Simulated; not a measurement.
## Sb started on a N site in wurtzite GaN, 96 atoms, charge 0

The calculation used DFT, PBEsol, PAW, plane waves.

Command:

```sh
dft run in.yaml --threads 8 --pin off --max-ram 118750MiB --runs-dir r --events-out ev --progress --plain --backend cuda --devices 0, --max-vram 170GiB
```

The input less its lattice and atoms:

```yaml
crystal:
  symmetry: { detect: false }
kpoints:
  mp_grid: { grid: [1, 1, 1], shift: [0.25, 0.25, 0.25] }
hamiltonian:
  xc: pbesol
scf:
  occupations: { method: fermi_dirac, width: 0.01 }
relax:
  f_tol: 0.03
  max_steps: 80
  escape_saddle: false
  adjacent_minimum: "off"
output:
  forces: true
  eigenvalues: true
  populations: true
```

Start:

```
Ga N Sb
1.0
     9.54824    0.00000    0.00000
     0.00000   11.02535    0.00000
     0.00000    0.00000   10.37124
Ga N Sb
48 47 1
Direct
  0.17061 0.08266 0.24942
  0.16571 0.08462 0.74714
  0.00241 0.33157 0.25078
  0.00117 0.33436 0.75010
  0.49824 0.08402 0.24969
  0.49812 0.08332 0.75094
  0.33426 0.33207 0.24788
  0.33306 0.33176 0.75061
  0.16807 0.57967 0.25165
  0.16681 0.58409 0.75111
  0.00179 0.83464 0.25027
  0.00118 0.83396 0.74819
  0.83185 0.08337 0.24762
  0.83890 0.08075 0.75089
  0.66567 0.33699 0.25198
  0.66557 0.33306 0.75461
  0.50025 0.58417 0.24744
  0.50253 0.58561 0.75148
  0.33293 0.83187 0.24999
  0.33429 0.83270 0.74749
  0.83473 0.58359 0.25128
  0.83473 0.58458 0.74893
  0.66416 0.83227 0.24652
  0.66851 0.83215 0.74832
  0.99896 0.16595 0.49965
  0.99818 0.16704 0.00082
  0.33385 0.16765 0.49965
  0.32991 0.16429 0.00277
  0.16594 0.41560 0.49660
  0.16909 0.41551 0.99967
  0.00137 0.66605 0.50048
  0.00105 0.66745 0.99920
  0.66526 0.16617 0.49927
  0.66650 0.16723 0.99863
  0.49945 0.41611 0.49915
  0.50005 0.41780 0.99836
  0.33179 0.66738 0.49954
  0.33312 0.66798 0.00213
  0.16658 0.91731 0.49876
  0.16557 0.91361 0.99983
  0.83515 0.41485 0.49875
  0.83549 0.41690 0.00128
  0.66895 0.66492 0.50190
  0.66476 0.66685 0.00101
  0.49848 0.91542 0.50202
  0.49887 0.91638 0.99847
  0.83587 0.92026 0.49751
  0.83180 0.91610 0.00222
  0.99939 0.16498 0.18871
  0.99906 0.16826 0.68698
  0.33385 0.16755 0.18687
  0.33332 0.16672 0.68940
  0.16815 0.41751 0.18792
  0.16453 0.41498 0.68718
  0.00040 0.66641 0.18674
  0.00030 0.66475 0.69295
  0.66523 0.16630 0.18737
  0.66620 0.16978 0.68548
  0.49612 0.41600 0.18770
  0.49722 0.41437 0.68781
  0.33015 0.66716 0.18592
  0.33063 0.66495 0.68544
  0.16744 0.91590 0.18730
  0.16464 0.92022 0.68511
  0.83447 0.41664 0.18969
  0.83579 0.41772 0.68606
  0.66668 0.66662 0.18715
  0.66400 0.66668 0.68970
  0.50268 0.91563 0.18938
  0.49484 0.91777 0.68591
  0.83320 0.91486 0.18322
  0.83357 0.91915 0.68661
  0.16424 0.08123 0.43586
  0.16743 0.08656 0.93894
  0.00210 0.33584 0.43616
  0.00004 0.33679 0.93765
  0.49705 0.08123 0.43744
  0.50099 0.08265 0.94120
  0.33476 0.33257 0.43263
  0.33155 0.33552 0.93841
  0.16346 0.57970 0.43726
  0.16389 0.58296 0.93903
  0.00467 0.83311 0.43997
  0.00291 0.83263 0.93732
  0.83599 0.08465 0.43875
  0.83094 0.08430 0.93780
  0.66536 0.33546 0.43842
  0.66717 0.32665 0.93905
  0.49897 0.58304 0.93642
  0.33035 0.83485 0.43738
  0.33203 0.83536 0.94005
  0.83507 0.58302 0.43663
  0.83373 0.58250 0.93971
  0.66600 0.83185 0.43856
  0.66763 0.83277 0.93593
  0.49916 0.58187 0.43899
```

Steps:

```json
{"step": "start", "energy less the first (eV)": "0.000", "largest force component (eV/Å)": "16.194"}
{"step": "1", "energy less the first (eV)": "-7.861", "largest force component (eV/Å)": "5.401"}
{"step": "2", "energy less the first (eV)": "-11.011", "largest force component (eV/Å)": "1.327"}
{"step": "3", "energy less the first (eV)": "-11.193", "largest force component (eV/Å)": "0.235"}
{"step": "4", "energy less the first (eV)": "-11.200", "largest force component (eV/Å)": "0.090"}
{"step": "5", "energy less the first (eV)": "-11.202", "largest force component (eV/Å)": "0.010"}
```

End:

```xyz
96
Lattice="9.5482 0.0000 0.0000 0.0000 11.0254 0.0000 0.0000 0.0000 10.3712" Properties=species:S:1:pos:R:3 pbc="T T T"
Ga    1.5788    0.9243    2.5898
Ga    1.5743    0.9208    7.7947
Ga    9.5471    3.6883    2.6078
Ga    9.5469    3.6829    7.7821
Ga    4.7730    0.9072    2.6019
Ga    4.7729    0.9157    7.7836
Ga    3.1972    3.6646    2.5855
Ga    3.1383    3.6337    7.8009
Ga    1.6047    6.4449    2.5813
Ga    1.5548    6.4097    7.8042
Ga    9.5470    9.1869    2.5932
Ga    9.5470    9.1828    7.7900
Ga    7.9670    0.9236    2.5895
Ga    7.9715    0.9200    7.7945
Ga    6.3492    3.6645    2.5851
Ga    6.4079    3.6335    7.8006
Ga    4.7737    6.4314    2.0909
Ga    4.7723    6.4264    7.7083
Ga    3.1688    9.1795    2.5824
Ga    3.1724    9.2452    7.8025
Ga    7.9415    6.4452    2.5811
Ga    7.9903    6.4102    7.8033
Ga    6.3765    9.1790    2.5821
Ga    6.3728    9.2447    7.8021
Ga    9.5468    1.8901    5.1923
Ga    9.5475    1.8485    0.0066
Ga    3.1461    1.7476    5.1858
Ga    3.1764    1.8211    0.0139
Ga    1.6091    4.5986    5.1771
Ga    1.5855    4.5871    0.0230
Ga    9.5477    7.3514    5.1832
Ga    9.5474    7.3491    0.0204
Ga    6.4017    1.7473    5.1857
Ga    6.3708    1.8209    0.0137
Ga    4.7748    4.1988    5.3307
Ga    4.7738    4.5329   10.2523
Ga    2.8857    7.5476    5.3304
Ga    3.1395    7.3801   10.2516
Ga    1.5324   10.1682    5.1898
Ga    1.5777   10.1147    0.0133
Ga    7.9391    4.5996    5.1767
Ga    7.9615    4.5873    0.0227
Ga    6.6578    7.5440    5.3289
Ga    6.4076    7.3799   10.2511
Ga    4.7737   10.0857    5.1789
Ga    4.7733   10.1179    0.0217
Ga    8.0131   10.1657    5.1895
Ga    7.9689   10.1142    0.0130
N     9.5474    1.8564    1.9516
N     9.5472    1.8518    7.1450
N     3.1814    1.8195    1.9579
N     3.1723    1.8077    7.1381
N     1.6000    4.5963    1.9724
N     1.5917    4.5916    7.1293
N     9.5477    7.3519    1.9588
N     9.5474    7.3535    7.1337
N     6.3655    1.8193    1.9578
N     6.3745    1.8076    7.1379
N     4.7737    4.5095    1.8095
N     4.7736    4.5061    7.2473
N     3.1171    7.3943    1.8067
N     3.1206    7.3933    7.2477
N     1.5805   10.1149    1.9551
N     1.5710   10.1204    7.1398
N     7.9469    4.5965    1.9721
N     7.9548    4.5925    7.1287
N     6.4305    7.3940    1.8057
N     6.4248    7.3931    7.2463
N     4.7732   10.0939    1.9703
N     4.7732   10.1071    7.1290
N     7.9659   10.1145    1.9548
N     7.9754   10.1195    7.1395
N     1.5357    0.9342    4.5343
N     1.5794    0.9192    9.7396
N     9.5466    3.7072    4.5510
N     9.5467    3.6793    9.7359
N     4.7730    0.8960    4.5513
N     4.7727    0.9228    9.7355
N     3.1304    3.5513    4.5426
N     3.1407    3.6446    9.7279
N     1.5256    6.4334    4.5344
N     1.5579    6.4070    9.7294
N     9.5467    9.1827    4.5457
N     9.5469    9.1799    9.7364
N     8.0090    0.9314    4.5341
N     7.9660    0.9186    9.7393
N     6.4168    3.5513    4.5422
N     6.4053    3.6443    9.7273
N     4.7725    6.4270    9.6968
N     3.1101    9.2955    4.5410
N     3.1784    9.2388    9.7279
N     8.0189    6.4353    4.5344
N     7.9873    6.4073    9.7284
N     6.4335    9.2926    4.5408
N     6.3662    9.2385    9.7276
Sb    4.7694    6.4082    4.4712
```

The calculation finished and met its thresholds.

Time: 6 s of wall time on one NVIDIA GB200 with 8 processor threads, on a host shared with other runs; peak host memory 2 GiB.

(1) How much energy did the relaxation gain, and which atom moved most?

The one k point has no symmetry partners, which can distort the end along one axis.

Results:

(1) 11.20 eV in 5 steps, from a start with small random displacements; atom 17 (Ga) moved 0.48 Å, the median atom 0.04 Å (drift of the whole cell removed).
